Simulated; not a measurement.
Input

```yaml
crystal:
  lattice:
    - [0.0, 1.9410215146, 1.9410215146]
    - [1.9410215146, 0.0, 1.9410215146]
    - [1.9410215146, 1.9410215146, 0.0]
  atoms:
    - { symbol: Ir, position: [0.0, 0.0, 0.0] }
hamiltonian:
  xc: pbesol
  pseudopotentials:
    kind: paw
    paw:
      Ir: "pseudopotentials/Ir.paw"
basis:
  ecutwfc: 420
  fft_grid_basis: typed
kpoints:
  mp_grid: { grid: [23, 23, 23], shift: [0, 0, 0] }
magnetization:
  spin_polarized: false
scf:
  occupations: { method: fermi_dirac, width: 0.1 }
output:
  stress: true
```

Output

```
Warning: the record states the generating functional pbe (its physics header spells it `PBE`), which answers neither for hamiltonian.xc's functional nor for the pbesol family's — results may be inconsistent (PPs are generated against a specific XC)
Engine: dft, x86_64-unknown-linux-gnu
Pseudopotentials: kind: paw
Pseudopotential: Ir, paw, valence charge 17, recommended cutoff 420 eV (normal) 
Functional definition: PBEsol
  exchange = pbesol_x
  correlation = pbesol_c
Crystal: 1 atoms, lattice volume = 14.626 Å³
Basis set: ecut = 420 eV, 283 PW (Γ)
Bands: 13, of which v1, the nominal top of the filled ones, is band 9 counted from 1 (8 counted from 0)
Symmetry: 48 space group operations
Space group: Fm-3m (ITA 225), of the structure as read, at distance tolerance 2.4e-5 Å
k-points: 364 of 12167
Non-local potential: Ir, projectors of the file, l = 0: 3, l = 1: 2, l = 2: 2, l = 3: 1
PAW form: soft (Blöchl's): semilocal exchange-correlation on the pseudo side does not see the compensation charge
PAW frozen core: Ir, regenerated for the run's functional, and the local potential with it (the file was generated under x = pbe(κ = 0.804, μ = 0.2195149727645171), c = pbe(β = 0.06672455060314922))
PAW one-centre angular grid: Ir, 590 points (default); XC on 64 Gauss nodes
Initial density: superposition of atomic densities (neutral atoms: chi_scale 0, normalization atom), corrected by the library's trained network
Initial wavefunctions: pseudopotential atomic-orbital guess
Functional: x = pbesol(κ = 0.804, μ = 0.12345679012345678), c = pbesol(β = 0.046)
SCF iter   1: F=—  HF=-11799.025559 eV  |F-HF|=—  |Δ(HF+E_count)|=         —  Δρ=5.77e-3  dr2=2.47e-3  ethr=1.77e-3  ⟨swp⟩=5.0  Hψ=23605  notcnv=0
SCF iter   2: F=—  HF=-11799.025004 eV  |F-HF|=—  |Δ(HF+E_count)|=   5.55e-4  Δρ=2.29e-3  dr2=1.20e-4  ethr=1.45e-5  ⟨swp⟩=2.4  Hψ=9638  notcnv=0
SCF iter   3: F=—  HF=-11799.025120 eV  |F-HF|=—  |Δ(HF+E_count)|=   1.16e-4  Δρ=1.11e-3  dr2=2.65e-5  ethr=7.04e-7  ⟨swp⟩=1.5  Hψ=5948  notcnv=0
SCF iter   4: F=—  HF=-11799.025158 eV  |F-HF|=—  |Δ(HF+E_count)|=   3.79e-5  Δρ=4.74e-5  dr2=1.33e-7  ethr=1.56e-7  ⟨swp⟩=2.1  Hψ=7657  notcnv=0
iter 5 did not close the SCF: its close was put off for the readings that it lacked (scf_convergence_deferred on its scf_iter line)
SCF iter   5: F=-11799.025158 eV  HF=-11799.025158 eV  |F-HF|=9.55e-9  |Δ(HF+E_count)|=   6.57e-9  Δρ=1.15e-5  dr2=1.34e-8  ethr=7.81e-10  ⟨swp⟩=2.1  Hψ=6284  notcnv=0
SCF iter   6: F=-11799.025158 eV  HF=-11799.025158 eV  |F-HF|=1.64e-10  |Δ(HF+E_count)|=   4.90e-9  Δρ=1.70e-6  dr2=2.46e-10  ethr=7.90e-11  ⟨swp⟩=2.0  Hψ=14089  notcnv=0
SCF 1 converged in 6 iterations: F = -11799.025158 eV  dr2 = 2.46e-10
SCF converged after 6 iterations
Free energy (F): -11799.025158 eV
Harris-Foulkes:  -11799.025158 eV  (|F-HF|=1.64e-10)
Internal energy: -11798.995132 eV  (E = F + TS)
E sigma→0 (E₀):  -11799.010145 eV
Entropy (-TS):   -0.030026 eV (-30.026 meV/atom)
Fermi energy:    24.567993 eV
--- Per-component energies (eV) ---
  E_band       = -100.981960
  E_kinetic    = 621.650795
  E_local      = -1104.229442  (includes V_loc(G=0)·N_el)
  E_nonlocal   = 75.691475
  E_hartree    = 419.573291
  E_xc         = -265.941212
  E_vxc        = -298.957151  (∫ρ·V_xc dr)
  E_paw        = -9088.550358  (= ΣΔE_a)
  E_vpaw       = -234.284810  (= ΣTr[D̂ρ^β])
  E_aug_tail   = 0.000053  (compensation charges beyond the density's cutoff)
  E_ewald      = -2457.455020
  E_core_change = 0.265285  (= ΣΔE_core)
  E_smearing   = -0.030026  (= −TS)
  E_closure    = 0.000000  (closes the sum)
  Σ components = -11799.025158   (vs F -11799.025158, Δ=0.00e0)
--- Stress (GPa, compression-positive) ---
      -13.862575       0.000000      -0.000000
        0.000000     -13.862575       0.000000
        0.000000       0.000000     -13.862575
  P = ⅓ Tr σ = -13.8626 GPa (-138.626 kbar)
```

Timing: a run of the PBEsol equation of state behind this needed 1.1 s of wall time on 4 threads (processor not recorded). The program was a development build.
